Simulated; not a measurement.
## P2W: one input, then a changed one

The cell was built from the CdI2 type and relaxed in the same program, and has space group P-3m1; it needn't be a known or the stable phase.

First run: DFT, PBE, PAW with the program's default frozen-core files, scalar-relativistic.

Command: `dft run input.yaml --threads 1 --pin off --max-ram 3072MiB --backend cpu --events-out ev --progress --plain --runs-dir out` The run took about 22 s on 1 thread of a shared machine.

```yaml
crystal:
  lattice:
    - [3.1356170712, 0.0, 0.0]
    - [-1.5678085356, 2.7155240402, 0.0]
    - [0.0, 0.0, 5.2362508556]
  atoms:
    - { symbol: W, position: [0.0, 0.0, 0.0] }
    - { symbol: P, position: [0.3333333333, 0.6666666667, 0.3207207757] }
    - { symbol: P, position: [0.6666666667, 0.3333333333, 0.6792792243] }
kpoints:
  mp_grid: { grid: [12, 12, 7] }
  band_path:
    path:
      - [0.0, 0.0, 0.0]
      - [0.5, 0.0, 0.0]
      - [0.3333333333, 0.3333333333, 0.0]
      - [0.0, 0.0, 0.0]
      - [0.0, 0.0, 0.5]
      - [0.5, 0.0, 0.5]
      - [0.3333333333, 0.3333333333, 0.5]
      - [0.0, 0.0, 0.5]
      - [0.5, 0.0, 0.5]
    npoints: 8
scf:
  occupations: { method: fermi_dirac, width: 0.03 }
hamiltonian:
  xc: pbe
  pseudopotentials: { kind: paw }
output:
  forces: true
  stress: true
  eigenvalues: true
  efg: { contact_densities: true }
  populations: true
  bader: true
  dos: { projected: true, de: 0.2, e_range: [-14, 8] }
  write_density: true
  write_potential: true
  elf: true
  volumetric_format: npy
```

Result: converged; pressure -0.02 GPa; no gap on the k mesh; 6 SCF iterations.

No spin–orbit coupling, which matters for the heavy atoms here.

The input is then changed:

```diff
@@ -24,4 +24,5 @@
 scf:
   occupations: { method: fermi_dirac, width: 0.03 }
+  initial_density: { chi_scale: 0.0 }
 hamiltonian:
   xc: pbe
@@ -33,9 +34,3 @@
   efg: { contact_densities: true }
   populations: true
-  bader: true
-  dos: { projected: true, de: 0.2, e_range: [-14, 8] }
-  write_density: true
-  write_potential: true
-  elf: true
-  volumetric_format: npy
```

Q: Predict the outcome of the changed run.

A: It converged; energy at zero smearing 0.0 meV/atom from the first run; pressure -0.02 GPa; no gap on the k mesh; 7 SCF iterations.
